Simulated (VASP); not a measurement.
## A VASP study of InSb (r2SCAN + rVV10): structure first, properties next

Wanted: the relaxed cell of InSb and its properties. The steps: relaxing cell and atoms (r2SCAN + rVV10), second relaxation, density, ELF and potential (r2SCAN + rVV10), bands along the symmetry lines (r2SCAN + rVV10), density of states (r2SCAN + rVV10) and vibrations at Γ (r2SCAN + rVV10). Left out of this account: 1 further run (core levels: core levels are not valid at this level). The start is a cell from a database of measured crystal structures.

Main program and level: VASP 6.6.1; r2SCAN with rVV10; plane waves and PAW (In_d, Sb).

## 1. The structure

Before any relaxation, the start is as follows. Symmetry: F-43m, No. 216, cubic system. The conventional cell has a = 6.478 Å, b = 6.478 Å, c = 6.478 Å, α = 90.00°, β = 90.00°, γ = 90.00°. Nearest to In lie 4 Sb at 2.81 Å. Nearest to Sb lie 4 In at 2.81 Å. Farther neighbours are not listed.

## 2. Relaxing cell and atoms (r2SCAN + rVV10)

The start need not lie at this functional's minimum. ISIF = 3 frees volume, shape and positions, and EDIFFG sets the threshold on forces and stress at which the search stops. r2SCAN adds the kinetic-energy density, costs more than a GGA and is run with LASPH. LUSE_VDW switches on a nonlocal correlation term for dispersion.

File INCAR:

```
SYSTEM = InSb
PREC = Accurate
ENCUT = 400
EDIFF = 1E-06
NELM = 100
ISMEAR = 0
SIGMA = 0.05
LREAL = .FALSE.
ALGO = Normal
METAGGA = R2SCAN
LUSE_VDW = .TRUE.
IVDW_NL = 2
BPARAM = 11.95
CPARAM = 0.0093
LASPH = .TRUE.
NBANDS = 15
LORBIT = 11
LWAVE = .FALSE.
LCHARG = .FALSE.
KPAR = 2
IBRION = 2
NSW = 60
ISIF = 3
EDIFFG = -0.01
```

File POSCAR:

```
InSb
1.0
    0.0000000000      3.2391000000      3.2391000000
    3.2391000000      0.0000000000      3.2391000000
    3.2391000000      3.2391000000      0.0000000000
In Sb
1 1
Direct
    0.0000000000      0.0000000000      0.0000000000
    0.2500000000      0.2500000000      0.2500000000
```

File KPOINTS:

```
Automatic mesh
0
Gamma
6 6 6
0 0 0
```

The projector-augmented-wave data sets are In_d and Sb (PBE family, release 64).

Launch:

```sh
mpirun -np 2 vasp_std
```

What it wrote:

```text
[banner, memory and clock lines left out]
running    2 mpi-ranks, on    1 nodes
 distrk:  each k-point on    1 cores,    2 groups
 distr:  one band on    1 cores,    1 groups

 POSCAR found type information on POSCAR InSb
 POSCAR found :  2 types and       2 ions
|                                                                             |
|               ----> ADVICE to this user running VASP <----                  |
|                                                                             |
|     You have switched on vdW-DFT.                                           |
|     This routine was written and supplied by Jiri Klimes. We recommend      |
|     that you carefully read and cite the following publications:            |
|       J. Klimes, D.R. Bowler, A. Michelides                                 |
|          J. Phys.: Cond Matt. 22 022201 (2010)                              |
|       J. Klimes, D.R. Bowler, A. Michelides                                 |
|          Phys. Rev. B. 83, 195131 (2011)                                    |
|     and references therein.                                                 |
|                                                                             |

|                                                                             |
|               ----> ADVICE to this user running VASP <----                  |
|                                                                             |
|     You enforced a specific xc type in the INCAR file but a different       |
|     [... a line on the potential file left out ...]
|     I HOPE YOU KNOW WHAT YOU ARE DOING!                                     |
|                                                                             |

 LDA part: xc-table for (None), standard interpolation
 POSCAR, INCAR and KPOINTS ok, starting setup
 FFT: planning ... GRIDC
 FFT: planning ... GRID_SOFT
 FFT: planning ... GRID
 WAVECAR not read
 entering main loop
       N       E                     dE             d eps       ncg     rms          rms(c)
Total rVV10 correction in eV:      0.5702025    23.4983124
Total rVV10 correction in eV:      0.5702025    23.4983124
DAV:   1     0.655546026898E+02    0.65555E+02   -0.71026E+03   480   0.102E+03
DAV:   2    -0.442289827040E+02   -0.10978E+03   -0.10702E+03   522   0.271E+02
DAV:   3    -0.510323923486E+02   -0.68034E+01   -0.67778E+01   620   0.755E+01
DAV:   4    -0.512265769594E+02   -0.19418E+00   -0.19415E+00   633   0.147E+01
DAV:   5    -0.512367235719E+02   -0.10147E-01   -0.10146E-01   713   0.260E+00    0.552E+00
Total rVV10 correction in eV:      0.5734952    23.4983140
Total rVV10 correction in eV:      0.5734952    23.4983140
DAV:   6    -0.481482248746E+02    0.30885E+01   -0.13097E+00   613   0.222E+01    0.285E+00
Total rVV10 correction in eV:      0.5800508    23.4983141
Total rVV10 correction in eV:      0.5800508    23.4983141
DAV:   7    -0.481383941615E+02    0.98307E-02   -0.70848E-02   585   0.259E+00    0.169E+00
Total rVV10 correction in eV:      0.5876696    23.4983141
Total rVV10 correction in eV:      0.5876696    23.4983141
DAV:   8    -0.481441509034E+02   -0.57567E-02   -0.25641E-02   578   0.128E+00    0.486E-01
Total rVV10 correction in eV:      0.5887566    23.4983141
Total rVV10 correction in eV:      0.5887566    23.4983141
DAV:   9    -0.481439182364E+02    0.23267E-03   -0.21371E-03   663   0.588E-01    0.177E-01
Total rVV10 correction in eV:      0.5887635    23.4983141
Total rVV10 correction in eV:      0.5887635    23.4983141
DAV:  10    -0.481438855702E+02    0.32666E-04   -0.36983E-04   601   0.177E-01    0.664E-02
Total rVV10 correction in eV:      0.5888383    23.4983141
Total rVV10 correction in eV:      0.5888383    23.4983141
DAV:  11    -0.481438881436E+02   -0.25734E-05   -0.39057E-05   662   0.872E-02    0.549E-02
Total rVV10 correction in eV:      0.5889606    23.4983141
Total rVV10 correction in eV:      0.5889606    23.4983141
DAV:  12    -0.481438875756E+02    0.56807E-06   -0.35727E-06   599   0.149E-02
Total rVV10 correction in eV:      0.5888876    23.4983141
Total rVV10 correction in eV:      0.5888876    23.4983141
Total rVV10 correction in eV:      0.5889129    23.4983141
Total rVV10 correction in eV:      0.5889129    23.4983141
   1 F= -.48143888E+02 E0= -.48143886E+02  d E =-.481439E+02
 curvature:   0.00 expect dE= 0.000E+00 dE for cont linesearch  0.000E+00
 trial: gam= 0.00000 g(F)=  0.269E-45 g(S)=  0.135E-01 ort = 0.000E+00 (trialstep = 0.100E+01)
 search vector abs. value=  0.135E-01
 bond charge predicted
       N       E                     dE             d eps       ncg     rms          rms(c)
Total rVV10 correction in eV:      0.5886847    23.4983141
Total rVV10 correction in eV:      0.5886847    23.4983141
DAV:   1    -0.482932541524E+02   -0.14937E+00   -0.38633E+00   613   0.373E+01    0.251E+00
Total rVV10 correction in eV:      0.5922407    23.4983128
Total rVV10 correction in eV:      0.5922407    23.4983128
DAV:   2    -0.481695705263E+02    0.12368E+00   -0.25161E-01   592   0.102E+01    0.912E-01
Total rVV10 correction in eV:      0.5950116    23.4983128
Total rVV10 correction in eV:      0.5950116    23.4983128
DAV:   3    -0.481490012098E+02    0.20569E-01   -0.63220E-02   599   0.490E+00    0.699E-01
Total rVV10 correction in eV:      0.5950230    23.4983128
Total rVV10 correction in eV:      0.5950230    23.4983128
DAV:   4    -0.481490726568E+02   -0.71447E-04   -0.18623E-03   529   0.379E-01    0.668E-01
Total rVV10 correction in eV:      0.5953648    23.4983128
Total rVV10 correction in eV:      0.5953648    23.4983128
DAV:   5    -0.481484546905E+02    0.61797E-03   -0.31677E-04   530   0.107E-01    0.691E-01
Total rVV10 correction in eV:      0.5966064    23.4983128
Total rVV10 correction in eV:      0.5966064    23.4983128
DAV:   6    -0.481481831152E+02    0.27158E-03   -0.31761E-03   501   0.336E-01    0.487E-01
Total rVV10 correction in eV:      0.5966829    23.4983128
Total rVV10 correction in eV:      0.5966829    23.4983128
DAV:   7    -0.481480178850E+02    0.16523E-03   -0.27073E-04   643   0.129E-01    0.384E-01
Total rVV10 correction in eV:      0.5967482    23.4983128
Total rVV10 correction in eV:      0.5967482    23.4983128
DAV:   8    -0.481482401725E+02   -0.22229E-03   -0.26059E-04   683   0.122E-01    0.503E-01
Total rVV10 correction in eV:      0.5967928    23.4983128
Total rVV10 correction in eV:      0.5967928    23.4983128
DAV:   9    -0.481479468119E+02    0.29336E-03   -0.12611E-03   529   0.286E-01    0.160E-01
Total rVV10 correction in eV:      0.5968223    23.4983128
Total rVV10 correction in eV:      0.5968223    23.4983128
DAV:  10    -0.481480162728E+02   -0.69461E-04   -0.87545E-05   613   0.675E-02    0.130E-01
Total rVV10 correction in eV:      0.5968006    23.4983128
Total rVV10 correction in eV:      0.5968006    23.4983128
DAV:  11    -0.481480193578E+02   -0.30850E-05   -0.89948E-06   717   0.221E-02    0.112E-01
Total rVV10 correction in eV:      0.5967400    23.4983128
Total rVV10 correction in eV:      0.5967400    23.4983128
DAV:  12    -0.481480066252E+02    0.12733E-04   -0.13792E-04   571   0.885E-02    0.259E-02
Total rVV10 correction in eV:      0.5967300    23.4983128
Total rVV10 correction in eV:      0.5967300    23.4983128
DAV:  13    -0.481480104791E+02   -0.38539E-05   -0.11696E-05   592   0.267E-02    0.161E-02
Total rVV10 correction in eV:      0.5967261    23.4983128
Total rVV10 correction in eV:      0.5967261    23.4983128
DAV:  14    -0.481480102558E+02    0.22330E-06   -0.47129E-07   429   0.653E-03
Total rVV10 correction in eV:      0.5967175    23.4983128
Total rVV10 correction in eV:      0.5967175    23.4983128
Total rVV10 correction in eV:      0.5967251    23.4983128
Total rVV10 correction in eV:      0.5967251    23.4983128
   2 F= -.48148010E+02 E0= -.48147828E+02  d E =-.412268E-02
[...]
3 F= -.48148766E+02 E0= -.48148670E+02  d E =-.487831E-02
[...]
4 F= -.48148716E+02 E0= -.48148647E+02  d E =-.482844E-02
 curvature:  -0.32 expect dE=-0.330E-04 dE for cont linesearch -0.330E-04
 ZBRENT: interpolating
 opt :   0.6691  next Energy=   -48.148736 (dE=-0.485E-02)
 bond charge predicted
       N       E                     dE             d eps       ncg     rms          rms(c)
Total rVV10 correction in eV:      0.5939167    23.4983134
Total rVV10 correction in eV:      0.5939167    23.4983134
DAV:   1    -0.481489233221E+02   -0.20696E-03   -0.43411E-03   606   0.121E+00    0.898E-02
Total rVV10 correction in eV:      0.5940345    23.4983133
Total rVV10 correction in eV:      0.5940345    23.4983133
DAV:   2    -0.481487785602E+02    0.14476E-03   -0.30430E-04   592   0.367E-01    0.310E-02
Total rVV10 correction in eV:      0.5941192    23.4983133
Total rVV10 correction in eV:      0.5941192    23.4983133
DAV:   3    -0.481487549943E+02    0.23566E-04   -0.66656E-05   599   0.161E-01    0.246E-02
Total rVV10 correction in eV:      0.5941193    23.4983133
Total rVV10 correction in eV:      0.5941193    23.4983133
DAV:   4    -0.481487550192E+02   -0.24915E-07   -0.18280E-06   355   0.123E-02
Total rVV10 correction in eV:      0.5941810    23.4983133
Total rVV10 correction in eV:      0.5941810    23.4983133
Total rVV10 correction in eV:      0.5941286    23.4983133
Total rVV10 correction in eV:      0.5941286    23.4983133
   5 F= -.48148755E+02 E0= -.48148678E+02  d E =-.486744E-02
 curvature:  -0.19 expect dE=-0.461E-05 dE for cont linesearch -0.461E-05
 trial: gam=-0.04030 g(F)=  0.325E-44 g(S)=  0.238E-04 ort = 0.566E-03 (trialstep = 0.934E+00)
 search vector abs. value=  0.423E-07
 reached required accuracy - stopping structural energy minimisation
```

Run time: 3 min. Hardware: 2 MPI ranks of AMD EPYC 7R43, shared host; peak memory 0.51 GiB; 6 min of CPU time.

The logs omit lines about the potential files and the build; timing stands in the text.

From OUTCAR (step 2):

```text
ion  position               nearest neighbor table
   1  0.000  0.000  0.000-   2 2.81   2 2.81   2 2.81   2 2.81
   2  0.250  0.250  0.250-   1 2.81   1 2.81   1 2.81   1 2.81

  LATTYP: Found a face centered cubic cell.
 ALAT       =     6.4782000000

 Subroutine GETGRP returns: Found 24 space group operations
 (whereof 24 operations were pure point group operations)

The static configuration has the point symmetry T_d .

 Found     16 irreducible k-points:

   k-points           NKPTS =     16   k-points in BZ     NKDIM =     16   number of bands    NBANDS=     15

   dimension x,y,z NGX =    30 NGY =   30 NGZ =   30
   dimension x,y,z NGXF=    60 NGYF=   60 NGZF=   60

   ENCUT  =  400.0 eV  29.40 Ry    5.42 a.u.   7.47  7.47  7.47*2*pi/ulx,y,z

   NELECT =      18.0000    total number of electrons

 k-points in reciprocal lattice and weights: Automatic mesh
   0.00000000  0.00000000  0.00000000       0.005
   0.16666667  0.00000000  0.00000000       0.037
   0.33333333  0.00000000  0.00000000       0.037
   0.50000000  0.00000000  0.00000000       0.019
   0.16666667  0.16666667  0.00000000       0.028
   0.33333333  0.16666667  0.00000000       0.111
   0.50000000  0.16666667  0.00000000       0.111
  -0.33333333  0.16666667  0.00000000       0.111
  -0.16666667  0.16666667  0.00000000       0.056
[...]
-0.33333333  0.33333333  0.16666667       0.111
  -0.33333333  0.50000000  0.16666667       0.056

 average (electrostatic) potential at core
       1-102.0464       2 -92.5231

 E-fermi :   4.7603

 k-point     1 :       0.0000    0.0000    0.0000
  band No.  band energies     occupation
    ...
      5     -10.2536      2.00000
      6      -6.2959      2.00000
      7       4.6990      1.91693
      8       4.6990      1.91687
      9       4.6990      1.91687
     10       4.8010      0.24932
     11       7.8985      0.00000
     12       7.8985      0.00000
     13       7.8985      0.00000
     14      10.7453      0.00000
    ...

 k-point     2 :       0.1667    0.0000    0.0000
  band No.  band energies     occupation
    ...
      5     -10.2538      2.00000
      6      -6.0395      2.00000
      7       2.2740      2.00000
      8       4.3625      2.00000
      9       4.3625      2.00000
     10       5.9115      0.00000
     11       8.3606      0.00000
     12       8.3606      0.00000
     13       8.6768      0.00000
     14      11.8791      0.00000
    ...

 k-point     3 :       0.3333    0.0000    0.0000
  band No.  band energies     occupation
    ...
      5     -10.2531      2.00000
      6      -5.3767      2.00000
      7       0.0395      2.00000
      8       3.8734      2.00000
      9       3.8735      2.00000
     10       5.6282      0.00000
     11       8.7707      0.00000
     12       8.7707      0.00000
     13      10.7968      0.00000
     14      11.7790      0.00000
    ...

  Total        0.0181463      0.0181463      0.0181463      0.0000000      0.0000000      0.0000000
  in kB        0.4189430      0.4189430      0.4189430      0.0000000      0.0000000      0.0000000
  external PRESSURE =       0.4189430 kB  Pullay stress =       0.0000000 kB

  energy-cutoff  :      400.00
  volume of cell :       69.40
      direct lattice vectors                 reciprocal lattice vectors
     0.000000000  3.261651490  3.261651490    -0.153296574  0.153296574  0.153296574
     3.261651490 -0.000000000  3.261651490     0.153296574 -0.153296574  0.153296574
     3.261651490  3.261651490 -0.000000000     0.153296574  0.153296574 -0.153296574

 POSITION                                       TOTAL-FORCE (eV/Angst)
 -----------------------------------------------------------------------------------
      0.00000      0.00000      0.00000         0.000000      0.000000      0.000000
      1.63083      1.63083      1.63083        -0.000000     -0.000000     -0.000000
 -----------------------------------------------------------------------------------
    total drift:                                0.000008      0.000008      0.000008

  FREE ENERGIE OF THE ION-ELECTRON SYSTEM (eV)
  ---------------------------------------------------
  free  energy   TOTEN  =       -48.1487550192 eV

  energy  without entropy=      -48.1486004694  energy(sigma->0) =      -48.14867774

 reached required accuracy - stopping structural energy minimisation

 total charge
# of ion       s       p       d       tot
------------------------------------------
    1        0.853   0.734   9.863  11.451
    2        1.107   1.349   0.020   2.476
--------------------------------------------------
tot          1.961   2.084   9.883  13.927

[... 3 further parts left out ...]
```

CONTCAR:

```
InSb
   1.00000000000000
     0.0000000000000000    3.2616514895703412    3.2616514895703412
     3.2616514895703412   -0.0000000000000000    3.2616514895703412
     3.2616514895703412    3.2616514895703412   -0.0000000000000000
  In              Sb
     1     1
Direct
     0.0000000000000000    0.0000000000000000    0.0000000000000000
     0.2500000000000000    0.2500000000000000    0.2500000000000000
```

The gap is read on the k-mesh alone, so it is an upper bound where the band edges lie off the mesh. The PAW data sets were made with PBE, which is usual practice but a small mismatch for other functionals. The run keeps the 24 symmetry operations of its start, so it cannot find a distortion of lower symmetry.

The steps of the relaxation:

| step | energy less that of the first step (eV) | largest force (eV/Å) | pressure (GPa) | volume (Å³) |
| --- | --- | --- | --- | --- |
| 1 | 0.0000 | 0.0000 | 1.02 | 67.97 |
| 2 | -0.0041 | 0.0000 | -0.36 | 70.11 |
| 3 | -0.0049 | 0.0000 | -0.14 | 69.51 |
| 4 | -0.0048 | 0.0000 | 0.09 | 69.32 |
| 5 | -0.0049 | 0.0000 | 0.04 | 69.40 |

| conventional cell, symmetrised | before | after | change |
| --- | --- | --- | --- |
| a (Å) | 6.478 | 6.523 | +0.7 % |
| b (Å) | 6.478 | 6.523 | +0.7 % |
| c (Å) | 6.478 | 6.523 | +0.7 % |
| volume (Å³/atom) | 33.98 | 34.70 | +2.1 % |

The relaxed structure:

```xyz
2
Lattice="0.0000 3.2617 3.2617 3.2617 0.0000 3.2617 3.2617 3.2617 0.0000" Properties=species:S:1:pos:R:3 pbc="T T T"
In    0.0000    0.0000    0.0000
Sb    1.6308    1.6308    1.6308
```

Numbers from this step:

| Property | Result |
| --- | --- |
| electrons | 18 |
| bands | 15 |
| irreducible k-points | 16 |
| symmetry operations | 24 |
| free energy (TOTEN) | -48.15 eV |
| energy at zero smearing | -48.15 eV |
| Fermi energy | 4.760 eV |
| pressure | 0.04189 GPa |
| metallic | no |
| valence top at k | 0, 0, 0 |
| conduction bottom at k | 0, 0, 0 |
| least direct gap at k | 0, 0, 0 |
| SCF cycles over all ionic steps | 45 |
| gap on the k-mesh | 0.1020 eV |
| least direct gap on the k-mesh | 0.1020 eV |

It ends with forces that vanish by symmetry and a pressure of 0.04 GPa. The volume lies +2.1 % from that of the database's start.

(Continued in part 2 of 4.)

[Lines on the potential files, build, host, timing and source positions are cut from VASP's logs without a mark.]

[Logs are printed without paths, hosts, clocks, repeated set-up lines and the standing remarks that a program may print on its own settings, such as how far it seeks lower states.]

[Hosts, paths, dates, database ids (printed as entryN), source tags and the programs' standing remarks are cut or masked in the printed files.]

[A measured line is paired with the nearest computed mode of its activity, which favours agreement.]

[In band tables of VASP the shares of atoms and orbitals are scaled to a sum of 1 inside the atoms' spheres.]
